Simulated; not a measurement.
Method: DFT PBE, scalar-relativistic, plane waves, PAW. Cutoff 420 eV, Γ-centred meshes of about 0.25 Å⁻¹ or finer for metals and 0.3 Å⁻¹ for insulators (2π included), Gaussian smearing. No spin polarisation.

Temperature and zero-point effects are left out.

Compare these two cells of SiN, each relaxed at this level.

A.

```yaml
crystal:
  lattice:
    - [2.89979, 0.00000, 0.00000]
    - [-1.44990, 2.51130, 0.00000]
    - [0.00000, 0.00000, 15.03153]
  atoms:
    - { symbol: Si, position: [0.33333, 0.66667, 0.16917] }
    - { symbol: Si, position: [0.33333, 0.66667, 0.33083] }
    - { symbol: Si, position: [0.66667, 0.33333, 0.83083] }
    - { symbol: Si, position: [0.66667, 0.33333, 0.66917] }
    - { symbol: N, position: [0.66667, 0.33333, 0.13205] }
    - { symbol: N, position: [0.66667, 0.33333, 0.36795] }
    - { symbol: N, position: [0.33333, 0.66667, 0.86795] }
    - { symbol: N, position: [0.33333, 0.66667, 0.63205] }
```

B.

```yaml
crystal:
  lattice:
    - [1.44982, 0.83705, 7.65235]
    - [-1.44982, 0.83705, 7.65235]
    - [0.00000, -1.67411, 7.65235]
  atoms:
    - { symbol: Si, position: [0.05291, 0.05291, 0.05291] }
    - { symbol: Si, position: [0.94706, 0.94706, 0.94706] }
    - { symbol: N, position: [0.41055, 0.41055, 0.41055] }
    - { symbol: N, position: [0.25608, 0.25608, 0.25608] }
```

Question: Which is lower in energy, and by how much?

Answer: They are level within the accuracy (under 1 meV/atom apart). A has space group P6_3/mmc (No. 194), 13.7 Å³/atom and a gap of 1.57 eV on its mesh; B has space group R3m (No. 160), 13.9 Å³/atom and a gap of 1.63 eV. Counting N atoms around Si (those within 1.25 times the shortest such distance or 1.15 times the sum of covalent radii), A and B both have Si 3. A and B both hold Si–Si pairs. Both come from trial cells of a structure search, whose lowest cell (Pnnm, 12.8 Å³/atom) lies 144 meV/atom below the lower of the two.

Weakly bound directions are ill-defined at this level, which has no dispersion term (P6_3/mmc, R3m), and this can change margins and order among such cells. Kohn–Sham gaps at this level usually fall short of measured ones. Cells relaxed within their symmetry can be saddle points. Some types were kept out of the candidates beforehand, so the set may lack a known form.

Timing: 3 of the runs behind this (PBE cell relaxation; inputs of 4 to 8 atoms) took 42 s to 3.3 min of wall time each, on one thread of AMD EPYC (Zen 3). Launch command: `dft run input.yaml --threads 1 --pin off --max-ram 2560MiB --backend cpu --events-out ev --progress --plain --runs-dir out`. The hosts were shared, and the program was a development build.
